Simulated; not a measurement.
# SiGe: the cost of one run

Computed with an electronic-structure code (DFT PBE, scalar-relativistic, plane waves, PAW, unless a step's input says otherwise).

### 1 The structure to begin with

The structure is orthorhombic, space group C222 (No. 21). Conventional cell: a = 3.612 Å, b = 6.256 Å, c = 8.567 Å, α = 90.00°, β = 90.00°, γ = 90.00°. Si (site symmetry 2) is surrounded by 4 Ge at 2.30 Å. Around Si (site symmetry 222) lie 4 Ge at 2.30 Å. Ge (site symmetry 2) has 4 Si at 2.30 Å as nearest neighbours. Around Ge (site symmetry 222) lie 4 Si at 2.30 Å.

Structure file:

```xyz
6
Lattice="1.8061 -3.1282 0.0000 1.8061 3.1282 0.0000 0.0000 0.0000 8.5669" Properties=species:S:1:pos:R:3 pbc="T T T"
Si    0.9030    1.5641    2.8556
Si    0.9030   -1.5641    5.7113
Si    1.8061    0.0000    0.0000
Ge    0.9030   -1.5641    1.4278
Ge    0.9030    1.5641    7.1391
Ge    0.0000    0.0000    4.2835
```

The cell is invented: 4-connected net, two elements alternating (C222, No. 21). The dimensions are guesses.

### 2 The guess as it stands, on a coarse mesh

Contents of input.yaml:

```yaml
crystal:
  lattice:
    - [1.80607951, -3.12821579, 0.0]
    - [1.80607951, 3.12821579, 0.0]
    - [0.0, 0.0, 8.56691595]
  atoms:
    - { symbol: Si, position: [0.0, 0.5, 0.33333363] }
    - { symbol: Si, position: [0.5, 0.0, 0.66666637] }
    - { symbol: Si, position: [0.5, 0.5, 0.0] }
    - { symbol: Ge, position: [0.5, 0.0, 0.16666637] }
    - { symbol: Ge, position: [0.0, 0.5, 0.83333363] }
    - { symbol: Ge, position: [0.0, 0.0, 0.5] }
basis:
  ecutwfc: 420
kpoints:
  mp_grid: { grid: [6, 6, 2] }
hamiltonian:
  xc: pbe
scf:
  occupations: { method: gaussian, width: 0.1 }
  lower_state_search: "off"
output:
  forces: true
  stress: true
  eigenvalues: true
```

Started as:

```console
$ dft run input.yaml --threads 1 --pin off --max-ram 2560MiB --backend cpu --events-out ev --progress --plain --runs-dir out
```

What time and memory should one allow on 1 thread of Arm Neoverse V1, shared host?

About 7 s, with a peak of 0.33 GiB.
